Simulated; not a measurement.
Computed with DFT PBE, scalar-relativistic, plane waves, PAW. All cells share a 420 eV cutoff and Γ-centred k meshes spaced at most about 0.3 Å⁻¹ (2π included). No spin polarisation.

These are static total energies at zero pressure.

Two forms of BeZn2O3 were relaxed alike.

A.

Space group P3m1 (No. 156). a = 3.068 Å, b = 3.068 Å, c = 7.713 Å, α = 90.00°, β = 90.00°, γ = 120.00°
```
atom  site  symmetry       x       y       z
  Be    1a       3m.  0.0000  0.0000  0.0085
  Zn    1c       3m.  0.6667  0.3333  0.6863
  Zn    1b       3m.  0.3333  0.6667  0.3227
   O    1c       3m.  0.6667  0.3333  0.9421
   O    1a       3m.  0.0000  0.0000  0.2146
   O    1b       3m.  0.3333  0.6667  0.5759
```

B.

Space group Imm2 (No. 44). a = 3.025 Å, b = 9.210 Å, c = 4.421 Å, α = 90.00°, β = 90.00°, γ = 90.00°
```tsv
atom	site	symmetry	x	y	z
Be	2a	mm2	0.0000	0.0000	0.0077
Zn	4d	m..	0.5000	0.1616	0.5041
O	4d	m..	0.5000	0.3521	0.7151
O	2b	mm2	0.5000	0.0000	0.8039
```

**Question.** Which would you expect to be lower, and how large is the difference?

**Answer.** B is lower, by 81 meV/atom. A has Be and Zn ordered on zinc blende sites, space group P3m1 (No. 156), 10.5 Å³/atom and a gap of 1.50 eV on its mesh; B has Be and Zn ordered on zinc blende sites, space group Imm2 (No. 44), 10.3 Å³/atom and a gap of 1.72 eV. Counting O atoms around Be and Zn (those within 1.25 times the shortest such distance or 1.15 times the sum of covalent radii; a plus sign parts nearer from farther groups), A has Be 1+3, Zn 4 and B has Be 4, Zn 4. In A, around Be lie 1 O at 1.59 Å and 3 O at 1.84 Å; Zn on its first site has 4 O at 1.97 Å; O on its first site is surrounded by 3 Be at 1.84 Å and 1 Zn at 1.97 Å; 3 more sites not described. In B, Be is surrounded by 2 O at 1.64 Å and 2 O at 1.76 Å; around Zn lie 4 O at 1.98–1.99 Å; O on a site of symmetry m has 1 Be at 1.64 Å and 3 Zn at 1.98–1.99 Å; 1 more site not described. Both come from invented guesses. The lowest form computed isn't among them: it has Be and Zn ordered on wurtzite sites, space group Cmc2_1 (No. 36), 10.2 Å³/atom and lies 40 meV/atom below the best shown.

Kohn–Sham gaps at this level usually fall short of measured ones. Cells relaxed within their symmetry can be saddle points. Some types were kept out of the candidates beforehand, so the set may lack a known form.
